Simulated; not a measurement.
The elements of this relaxed trial crystal are hidden behind letters.

```
lattice vectors (Å)
   1.7726    1.0234   12.1638
  -1.7726    1.0234   12.1638
   0.0000   -2.0469   12.1638
fractional positions
X 0.2929 0.2929 0.2929
X 0.7724 0.7724 0.7724
X 0.4679 0.4679 0.4679
X 0.2276 0.2276 0.2276
X 0.5321 0.5321 0.5321
X 0.7071 0.7071 0.7071
Z 0.9769 0.9769 0.9769
Z 0.0231 0.0231 0.0231
```

These are results of an electronic-structure code, DFT PBE, scalar-relativistic, plane waves, PAW, not measurements. Plane waves to 420 eV, a 12×12×12 mesh through Γ for the 8-atom cell and 0.10 eV Gaussian smearing; no spin polarisation.

* Space group: R-3m (No. 166)
* Conventional cell: a = 3.545 Å, c = 36.491 Å
* Volume per atom: 16.55 Å³
* Density: 2.38 g/cm³
* Energy over the elements: +0.30 eV/atom
* Gap on the 12×12×12 mesh of the 8-atom cell: 0 eV (a metal)

Energies are uncorrected and count from the elements' standard states at the same level.

**Question.** X is a p-block element of period 3 and Z is a p-block element of period 2. Which elements are they?

**Answer.** X = Si, Z = B, so the formula is Si3B. Density times volume gives a mean mass of 2.38 × 16.55/1.6605 = 23.7 u per atom, and this set has 23.8 u. Around Si on its first site lie 3 B at 2.14 Å and 1 Si at 2.38 Å; Si on its second site is surrounded by 4 Si at 2.30–2.38 Å; around B lie 1 B at 1.68 Å and 3 Si at 2.14 Å; 1 more site not described. Other sets within the hints have nearly the same mass, so mass alone doesn't settle it; this one was computed.

Symmetry constrained the relaxation, so the result can be a saddle point. Another cell of the same search, in Pmmn, lies 136 meV/atom lower, so this cell isn't the stable form at this level.

Time and hardware: 3 of the runs behind this (PBE cell relaxation; inputs of 8 atoms) needed 26 s to 2.4 min of wall time each, on one thread of Arm Neoverse V2. Launch command: `dft run input.yaml --threads 1 --pin off --max-ram 2560MiB --backend cpu --events-out ev --progress --plain --runs-dir out`. The hosts were shared, so the times are rough. The program was a development build.
